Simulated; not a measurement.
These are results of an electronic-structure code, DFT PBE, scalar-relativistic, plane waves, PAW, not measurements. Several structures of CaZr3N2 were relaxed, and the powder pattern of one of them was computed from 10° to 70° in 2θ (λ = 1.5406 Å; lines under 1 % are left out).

Cu Kα1 powder pattern (kinematic, no thermal factors).
2θ (°) (relative intensity): 15.37 (14), 23.14 (1), 30.34 (95), 31.02 (84), 31.34 (72), 34.18 (55), 38.51 (27), 39.06 (7), 43.45 (98), 43.95 (100), 44.19 (11), 46.35 (4), 50.24 (53), 54.34 (69), 57.23 (9), 59.83 (9), 63.13 (30), 63.70 (4), 64.67 (11), 65.40 (1)

Question: Which structure gives it?
A. Space group R-3m (No. 166), trigonal, a = 7.103 Å, c = 8.492 Å. Around Ca lie 2 N at 2.40 Å and 12 Zr at 3.50–3.55 Å; around Zr lie 2 N at 2.10 Å, 4 Ca at 3.50–3.55 Å and 8 Zr at 3.50–3.55 Å; around N lie 3 Zr at 2.10 Å and 1 Ca at 2.40 Å.
B. Space group P4/mmm (No. 123), tetragonal, a = 2.943 Å, c = 11.522 Å. Around Ca lie 4 Ca at 2.94 Å and 8 Zr at 3.68 Å; Zr on a site of symmetry 4/mmm has 8 N at 2.58 Å, 2 Zr at 2.72 Å and 4 Zr at 2.94 Å; N is surrounded by 4 Zr at 2.40 Å, 4 Zr at 2.58 Å and 5 N at 2.94–3.04 Å; 1 more site not described.
C. Space group P-4m2 (No. 115), tetragonal, a = 3.576 Å, c = 7.019 Å. Ca has 4 Zr at 2.53 Å, 4 N at 2.68 Å, 4 Zr at 3.15 Å and 4 Ca at 3.58 Å; Zr on a site of symmetry -4m2 is surrounded by 4 Ca at 2.53 Å, 4 N at 2.68 Å, 4 Zr at 3.15 Å and 4 Zr at 3.58 Å; N has 1 Zr at 2.42 Å, 6 Zr at 2.60–2.68 Å and 2 Ca at 2.68 Å; 1 more site not described.
D. Space group P6/mmm (No. 191), hexagonal, a = 6.135 Å, c = 3.128 Å. Ca is surrounded by 2 Ca at 3.13 Å, 12 Zr at 3.44 Å and 6 N at 3.54 Å; Zr is surrounded by 4 N at 2.36 Å, 6 Zr at 3.07–3.13 Å and 4 Ca at 3.44 Å; N is surrounded by 6 Zr at 2.36 Å, 2 N at 3.13 Å, 3 N at 3.54 Å and 3 Ca at 3.54 Å.

Answer: B. Its strongest line, at 2θ = 43.95°, has d = λ/(2 sin θ) = 2.059 Å and is the (1 0 4) reflection of the conventional P4/mmm cell with a = 2.943 Å, c = 11.522 Å. The others have their strongest lines at 30.9° (A); 37.8° (C); 33.7° (D).

The cells needn't be stable.
